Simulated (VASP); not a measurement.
Crystal: ZnP.

```xyz
2
Lattice="3.4194 0.0000 0.0000 0.0000 3.4194 0.0000 0.0000 0.0000 3.4194" Properties=species:S:1:pos:R:3 pbc="T T T"
Zn    0.0000    0.0000    0.0000
P     1.7097    1.7097    1.7097
```

The cell was built by a generator and needn't be a form met in nature.

Base run:

| Property | Result |
| --- | --- |
| Program | VASP 6.6.1 |
| Functional | r2SCAN |
| Potentials or basis | VASP PAW PBE potentials, release 64 (Zn, P) |
| Cutoff | 520 eV |
| k mesh | 8 × 8 × 8 |
| Occupations | fermi-dirac, width 0.05 eV |
| Spin | no spin polarisation |

Its results: pressure -13.4 GPa.

After a change of settings the same cell gave: pressure -11.8 GPa. Which change was it?
A. functional from r2SCAN to revPBE
B. functional from r2SCAN to RPBE
C. functional from r2SCAN to PBE
D. functional from r2SCAN to PBEsol

C.

Caveats: the PAW data sets were made with another functional, which shifts forces and pressure a little (some runs).

Time and hardware: 12 timed runs behind this (inputs of 2 atoms) needed 24 s to 2.3 min of wall time each (median 26 s), on one MPI rank of Intel Xeon Platinum 8488C (Sapphire Rapids). The hosts were shared, so the times are rough.
